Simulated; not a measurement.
Method: DFT PBE, scalar-relativistic, plane waves, PAW. All cells share a 420 eV cutoff and Γ-centred k meshes spaced at most about 0.3 Å⁻¹ (about 0.25 or finer for metals, 2π included). No spin polarisation in the final relaxations.

Temperature and zero-point effects are left out.

Two relaxed structures of Li:

A.

```yaml
crystal:
  lattice:
    - [-1.71711, 1.71711, 1.71711]
    - [1.71711, -1.71711, 1.71711]
    - [1.71711, 1.71711, -1.71711]
  atoms:
    - { symbol: Li, position: [0.00000, 0.00000, 0.00000] }
```

B.

```yaml
crystal:
  lattice:
    - [2.73341, 0.00000, 0.00000]
    - [0.00000, 2.73341, 0.00000]
    - [0.00000, 0.00000, 2.73341]
  atoms:
    - { symbol: Li, position: [0.50000, 0.50000, 0.50000] }
```

Problem. Which is lower in energy, and by how much?

Solution. A is lower, by 120 meV/atom. A has the bcc type, space group Im-3m (No. 229), 20.3 Å³/atom and no gap on its mesh; B has the simple cubic type, space group Pm-3m (No. 221), 20.4 Å³/atom and no gap. Counting all near atoms (those within 1.25 times the shortest distance at each site; a plus sign parts nearer from farther groups), A has Li 8+6 and B has Li 6. In A, around Li lie 8 Li at 2.97 Å and 6 Li at 3.43 Å. In B, around Li lie 6 Li at 2.73 Å. Both come from invented guesses. The part of the Crystallography Open Database at hand lists Li in space groups No. 166, 191, 194, 225, 229; sharing a group (Im-3m) doesn't make a cell the listed structure.

Cells relaxed within their symmetry can be saddle points.

Of two of the runs behind this (PBE cell relaxation), the shorter needed 22 s of wall time and the longer 87 s, on one thread of Arm Neoverse V2 or Intel Xeon 6975P-C (Granite Rapids). Launch command: `dft run input.yaml --threads 1 --pin off --max-ram 2560MiB --backend cpu --events-out ev --progress --plain --runs-dir out`. The hosts were shared, and the program was a development build.
